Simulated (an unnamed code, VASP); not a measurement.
## Cross-check of GaAs (GaAs(110)) between VASP and the unnamed code

One calculation is typed for both programs; each brings its own data sets and cutoff. How far apart do they land? The structure shown is the end of the VASP relaxation below.

Calculated with the unnamed code; plane waves, with VASP 6.6.1 beside it; single point at PBE and band structure at PBE.

### 1. Set-up

The cell holds 18 atoms: 9 Ga and 9 As. Cell: a = 3.992 Å, b = 5.646 Å, c = 32.488 Å, α = 90.0°, β = 90.0°, γ = 90.0°. It derives from GaAs. As first built, before any earlier steps moved the atoms: 9 layers, strained by -2 % in the plane. Vacuum lies along c.

### 2. VASP: relaxation, PBE

This run makes the geometry at which the two programs are then compared.

Lines of VASP's logs that name or quote its potential files are left out.

The input, INCAR:

```
SYSTEM = GaAs
PREC = Normal
ENCUT = 320
EDIFF = 1E-05
NELM = 120
ISMEAR = 0
SIGMA = 0.03
LREAL = Auto
ALGO = Fast
GGA = PE
NBANDS = 54
LORBIT = 11
LWAVE = .FALSE.
LCHARG = .FALSE.
KPAR = 2
NCORE = 2
IBRION = 2
NSW = 60
ISIF = 2
EDIFFG = -0.03
POTIM = 0.4
MAXMIX = 40
IDIPOL = 3
LDIPOL = .TRUE.
DIPOL = 0.5 0.5 0.5
```

The input, POSCAR:

```
GaAs
1.0
    3.9919841175      0.0000000000      0.0000000000
    0.0000000000      5.6455180797      0.0000000000
    0.0000000000      0.0000000000     32.4884969540
Ga As
9 9
Direct
    0.0000000000      0.0000000000      0.2462410000
    0.5000000000      0.5000000000      0.3096807500
    0.0000000000      0.0000000000      0.3731205000
    0.5000000000      0.5000000000      0.4365602500
    0.0000000000      0.0000000000      0.5000000000
    0.5000000000      0.5000000000      0.5634397500
    0.0000000000      0.0000000000      0.6268795000
    0.5000000000      0.5000000000      0.6903192500
    0.0000000000      0.0000000000      0.7537590000
    0.0000000000      0.7500000000      0.3096807500
    0.5000000000      0.2500000000      0.2462410000
    0.0000000000      0.7500000000      0.4365602500
    0.5000000000      0.2500000000      0.3731205000
    0.0000000000      0.7500000000      0.5634397500
    0.5000000000      0.2500000000      0.5000000000
    0.0000000000      0.7500000000      0.6903192500
    0.5000000000      0.2500000000      0.6268795000
    0.5000000000      0.2500000000      0.7537590000
```

The input, KPOINTS:

```
Automatic mesh
0
Gamma
6 4 1
0 0 0
```

PAW data sets: Ga and As (PBE family, release 64).

Started as:

```bash
mpirun -np 4 vasp_std
```

Numbers of over 12 decimals in the logs are rounded to 6 here.

Output:

```text
[banner, memory and clock lines left out]
running    4 mpi-ranks, on    1 nodes
 distrk:  each k-point on    2 cores,    2 groups
 distr:  one band on    2 cores,    1 groups

 POSCAR found type information on POSCAR GaAs
 POSCAR found :  2 types and      18 ions
 LDA part: xc-table for (Slater+PW92), standard interpolation
 POSCAR, INCAR and KPOINTS ok, starting setup
 FFT: planning ... GRIDC
 FFT: planning ... GRID_SOFT
 FFT: planning ... GRID
 WAVECAR not read
 entering main loop
       N       E                     dE             d eps       ncg     rms          rms(c)
DAV:   1     0.302620719939E+03    0.30262E+03   -0.18516E+04  1296   0.688E+02
DAV:   2    -0.373395225515E+02   -0.33996E+03   -0.32728E+03  1710   0.150E+02
DAV:   3    -0.723122468803E+02   -0.34973E+02   -0.34519E+02  1584   0.503E+01
DAV:   4    -0.736063808589E+02   -0.12941E+01   -0.12904E+01  1720   0.108E+01
DAV:   5    -0.736448208190E+02   -0.38440E-01   -0.38420E-01  1668   0.175E+00    0.112E+01
RMM:   6    -0.717434832249E+02    0.19013E+01   -0.21027E+00  1296   0.317E+00    0.643E+00
RMM:   7    -0.714541539715E+02    0.28933E+00   -0.27220E+00  1297   0.356E+00    0.156E+00
RMM:   8    -0.714090294966E+02    0.45124E-01   -0.40001E-01  1296   0.169E+00    0.457E-01
RMM:   9    -0.713922251164E+02    0.16804E-01   -0.31492E-02  1321   0.551E-01    0.177E-01
RMM:  10    -0.713932449515E+02   -0.10198E-02   -0.83972E-03  1371   0.249E-01    0.115E-01
RMM:  11    -0.713938067868E+02   -0.56184E-03   -0.28994E-03  1338   0.133E-01    0.602E-02
RMM:  12    -0.713942841081E+02   -0.47732E-03   -0.97358E-04  1296   0.907E-02    0.354E-02
RMM:  13    -0.713944952266E+02   -0.21112E-03   -0.47119E-04  1309   0.509E-02    0.143E-02
RMM:  14    -0.713947671878E+02   -0.27196E-03   -0.20705E-04  1242   0.316E-02    0.120E-02
RMM:  15    -0.713948723361E+02   -0.10515E-03   -0.58927E-05  1034   0.178E-02    0.491E-03
RMM:  16    -0.713949246170E+02   -0.52281E-04   -0.29348E-05   946   0.113E-02    0.336E-03
RMM:  17    -0.713949661991E+02   -0.41582E-04   -0.11840E-05   900   0.698E-03    0.204E-03
RMM:  18    -0.713949898128E+02   -0.23614E-04   -0.39761E-06   685   0.377E-03    0.967E-04
RMM:  19    -0.713950212902E+02   -0.31477E-04   -0.22506E-06   591   0.314E-03    0.104E-03
RMM:  20    -0.713950302295E+02   -0.89392E-05   -0.39402E-07   463   0.225E-03
   1 F= -.71395030E+02 E0= -.71394994E+02  d E =-.713950E+02
[... from here on, the cycles between the ionic steps are left out ...]
   2 F= -.71730360E+02 E0= -.71730360E+02  d E =-.335330E+00
   3 F= -.72158115E+02 E0= -.72158115E+02  d E =-.763085E+00
  11 F= -.72778098E+02 E0= -.72778098E+02  d E =-.138547E-01
  12 F= -.72780782E+02 E0= -.72780782E+02  d E =-.165388E-01
  13 F= -.72787001E+02 E0= -.72787001E+02  d E =-.621910E-02
  14 F= -.72787419E+02 E0= -.72787419E+02  d E =-.663702E-02
  15 F= -.72789946E+02 E0= -.72789946E+02  d E =-.252649E-02
  16 F= -.72790004E+02 E0= -.72790004E+02  d E =-.258504E-02
  17 F= -.72792124E+02 E0= -.72792124E+02  d E =-.212002E-02
  18 F= -.72792258E+02 E0= -.72792258E+02  d E =-.225316E-02
  19 F= -.72793315E+02 E0= -.72793315E+02  d E =-.105745E-02
  20 F= -.72793319E+02 E0= -.72793319E+02  d E =-.106135E-02
 curvature:  -2.21 expect dE=-0.845E-03 dE for cont linesearch -0.216E-05
 trial: gam= 0.58572 g(F)=  0.382E-03 g(S)=  0.000E+00 ort =-0.335E-04 (trialstep = 0.302E+01)
 search vector abs. value=  0.738E-03
 bond charge predicted
       N       E                     dE             d eps       ncg     rms          rms(c)
DAV:   1    -0.727936301972E+02   -0.31468E-03   -0.53818E-02  1302   0.707E-01    0.766E-02
RMM:   2    -0.727938462480E+02   -0.21605E-03   -0.32454E-03  1296   0.167E-01    0.557E-02
RMM:   3    -0.727938402797E+02    0.59684E-05   -0.45827E-04  1300   0.675E-02    0.325E-02
RMM:   4    -0.727938222404E+02    0.18039E-04   -0.12751E-04  1322   0.324E-02    0.232E-02
RMM:   5    -0.727939085134E+02   -0.86273E-04   -0.33367E-05  1018   0.164E-02    0.176E-02
RMM:   6    -0.727939176741E+02   -0.91607E-05   -0.14818E-05   889   0.103E-02
  21 F= -.72793918E+02 E0= -.72793918E+02  d E =-.598765E-03
 trial-energy change:   -0.000599  1 .order   -0.000590   -0.001094   -0.000086
 step:   3.2740(harm=  3.2740)  dis= 0.00747  next Energy=   -72.793913 (dE=-0.594E-03)
 reached required accuracy - stopping structural energy minimisation
```

Parts of OUTCAR (step 2):

```text
ion  position               nearest neighbor table
   1  0.000  0.000  0.246-  11 2.44  11 2.44  10 2.50
   2  0.500  0.500  0.310-  10 2.44  10 2.44  13 2.50  11 2.50
   3  0.000  0.000  0.373-  13 2.44  13 2.44  10 2.50  12 2.50
   4  0.500  0.500  0.437-  12 2.44  12 2.44  15 2.50  13 2.50
   5  0.000  0.000  0.500-  15 2.44  15 2.44  12 2.50  14 2.50
   6  0.500  0.500  0.563-  14 2.44  14 2.44  17 2.50  15 2.50
   7  0.000  0.000  0.627-  17 2.44  17 2.44  14 2.50  16 2.50
   8  0.500  0.500  0.690-  16 2.44  16 2.44  18 2.50  17 2.50
   9  0.000  0.000  0.754-  18 2.44  18 2.44  16 2.50
  10  0.000  0.750  0.310-   2 2.44   2 2.44   3 2.50   1 2.50
  11  0.500  0.250  0.246-   1 2.44   1 2.44   2 2.50
  12  0.000  0.750  0.437-   4 2.44   4 2.44   5 2.50   3 2.50
  13  0.500  0.250  0.373-   3 2.44   3 2.44   4 2.50   2 2.50
  14  0.000  0.750  0.563-   6 2.44   6 2.44   7 2.50   5 2.50
  15  0.500  0.250  0.500-   5 2.44   5 2.44   6 2.50   4 2.50
  16  0.000  0.750  0.690-   8 2.44   8 2.44   9 2.50   7 2.50
  17  0.500  0.250  0.627-   7 2.44   7 2.44   8 2.50   6 2.50
  18  0.500  0.250  0.754-   9 2.44   9 2.44   8 2.50

  LATTYP: Found a simple orthorhombic cell.
 ALAT       =     3.9919841175
 B/A-ratio  =     1.4142135624
 C/A-ratio  =     8.1384334200

 Subroutine GETGRP returns: Found  4 space group operations
 (whereof  4 operations were pure point group operations)

The static configuration has the point symmetry C_2v.

 Found     12 irreducible k-points:

   k-points           NKPTS =     12   k-points in BZ     NKDIM =     12   number of bands    NBANDS=     54

   dimension x,y,z NGX =    18 NGY =   28 NGZ =  144
   dimension x,y,z NGXF=    36 NGYF=   56 NGZF=  288

   ENCUT  =  320.0 eV  23.52 Ry    4.85 a.u.   5.82  8.23 47.39*2*pi/ulx,y,z

   NELECT =      72.0000    total number of electrons

 k-points in reciprocal lattice and weights: Automatic mesh
   0.00000000  0.00000000  0.00000000       0.042
   0.16666667  0.00000000  0.00000000       0.083
   0.33333333  0.00000000  0.00000000       0.083
   0.50000000  0.00000000  0.00000000       0.042
   0.00000000  0.25000000  0.00000000       0.083
   0.16666667  0.25000000  0.00000000       0.167
   0.33333333  0.25000000  0.00000000       0.167
   0.50000000  0.25000000  0.00000000       0.083
   0.00000000  0.50000000  0.00000000       0.042
   0.16666667  0.50000000  0.00000000       0.083
   0.33333333  0.50000000  0.00000000       0.083
   0.50000000  0.50000000  0.00000000       0.042

 dipolmoment           0.000000      0.000000     -0.000000 electrons x Angstroem

 average (electrostatic) potential at core
       1 -18.2103       2 -17.9932       3 -17.9701       4 -17.9831       5 -17.9684
       6 -17.9831       7 -17.9701       8 -17.9932       9 -18.2103      10 -54.8600
      11 -54.5504      12 -54.8069      13 -54.7877      14 -54.8069      15 -54.8025
      16 -54.8600      17 -54.7877      18 -54.5504

 E-fermi :  -0.3968

 k-point     1 :       0.0000    0.0000    0.0000
  band No.  band energies     occupation
    ...
     32      -1.0535      2.00000
     33      -0.8883      2.00000
     34      -0.8651      2.00000
     35      -0.6474      2.00000
     36      -0.5325      2.00000
     37       0.1687      0.00000
     38       0.8437      0.00000
     39       0.9357      0.00000
     40       1.1212      0.00000
     41       1.1777      0.00000
    ...

 k-point     2 :       0.1667    0.0000    0.0000
  band No.  band energies     occupation
    ...
     32      -1.8180      2.00000
     33      -1.5844      2.00000
     34      -1.5088      2.00000
     35      -1.2187      2.00000
     36      -1.1142      2.00000
     37       0.9576      0.00000
     38       1.1582      0.00000
     39       1.3526      0.00000
     40       1.8788      0.00000
     41       2.0010      0.00000
    ...

 k-point     3 :       0.3333    0.0000    0.0000
  band No.  band energies     occupation
    ...
     32      -2.3906      2.00000
     33      -2.2120      2.00000
     34      -2.0045      2.00000
     35      -1.7481      2.00000
     36      -1.4331      2.00000
     37       0.6491      0.00000
     38       0.7887      0.00000
     39       1.2610      0.00000
     40       1.4642      0.00000
     41       1.5911      0.00000
    ...

  Total        5.9360442      3.8917107     -0.4298562      0.0000000      0.0000000      0.0000000
  in kB       12.9892921      8.5158677     -0.9406141      0.0000000      0.0000000      0.0000000
  external PRESSURE =       6.8548485 kB  Pullay stress =       0.0000000 kB

  energy-cutoff  :      320.00
  volume of cell :      732.19
      direct lattice vectors                 reciprocal lattice vectors
     3.991984117  0.000000000  0.000000000     0.250501999  0.000000000  0.000000000
     0.000000000  5.645518080  0.000000000     0.000000000  0.177131662  0.000000000
     0.000000000  0.000000000 32.488496954     0.000000000  0.000000000  0.030780125

 POSITION                                       TOTAL-FORCE (eV/Angst)
 -----------------------------------------------------------------------------------
      0.00000      0.32850      8.44136        -0.000000     -0.000922     -0.003339
      1.99599      2.70998      9.93278        -0.000000      0.005006      0.014076
      0.00000      5.57487     12.15009        -0.000000      0.006255     -0.012026
      1.99599      2.74832     14.16149         0.000000      0.002213     -0.008256
      0.00000      5.58593     16.24425        -0.000000     -0.011285      0.000000
      1.99599      2.74832     18.32701         0.000000      0.002213      0.008256
      0.00000      5.57487     20.33841        -0.000000      0.006255      0.012026
      1.99599      2.70998     22.55572        -0.000000      0.005006     -0.014076
      0.00000      0.32850     24.04714        -0.000000     -0.000922      0.003339
      3.99198      4.16075     10.08841        -0.000000      0.014513      0.003896
      1.99599      1.53725      7.71107        -0.000000      0.006659      0.011830
      0.00000      4.18701     14.19740        -0.000000      0.000032     -0.016792
      1.99599      1.38161     12.07504         0.000000     -0.018311      0.010409
      0.00000      4.18701     18.29110        -0.000000      0.000032      0.016792
      1.99599      1.37851     16.24425        -0.000000     -0.019605      0.000000
      3.99198      4.16075     22.40008        -0.000000      0.014513     -0.003896
      1.99599      1.38161     20.41346         0.000000     -0.018311     -0.010409
      1.99599      1.53725     24.77743        -0.000000      0.006659     -0.011830
 -----------------------------------------------------------------------------------
    total drift:                                0.000000     -0.018338     -0.000001

  FREE ENERGIE OF THE ION-ELECTRON SYSTEM (eV)
  ---------------------------------------------------
  free  energy   TOTEN  =       -72.7939176741 eV

  energy  without entropy=      -72.7939176741  energy(sigma->0) =      -72.79391767

 reached required accuracy - stopping structural energy minimisation

 vacuum level on the upper side and lower side of the slab         4.182         4.182

 total charge
# of ion       s       p       d       tot
------------------------------------------
    1        1.152   0.995   0.101   2.249
    2        1.083   1.127   0.127   2.337
    3        1.087   1.152   0.129   2.368
    4        1.086   1.151   0.129   2.366
    5        1.087   1.165   0.132   2.383
    6        1.086   1.151   0.129   2.366
    7        1.087   1.152   0.129   2.368
    8        1.083   1.127   0.127   2.337
    9        1.152   0.995   0.101   2.249
   10        1.217   1.575   0.027   2.819
   11        1.265   1.471   0.023   2.760
   12        1.214   1.583   0.027   2.824
   13        1.216   1.568   0.026   2.810
   14        1.214   1.583   0.027   2.824
   15        1.214   1.578   0.026   2.819
   16        1.217   1.575   0.027   2.819
   17        1.216   1.568   0.026   2.810
   18        1.265   1.471   0.023   2.760
--------------------------------------------------
tot         20.944  23.987   1.337  46.268

[... 3 further parts left out ...]
```

The data set Ga keeps the semicore shell frozen, which is cheaper and a little less accurate.

(Part 1 of 3 ends here.)

[Lines on the potential files, build, host, timing and source positions are cut from VASP's logs without a mark.]

[Logs are printed without paths, hosts, clocks, repeated set-up lines and the standing remarks that a program may print on its own settings, such as how far it seeks lower states.]

[Hosts, paths, dates, database ids (printed as entryN), source tags and the programs' standing remarks are cut or masked in the printed files.]
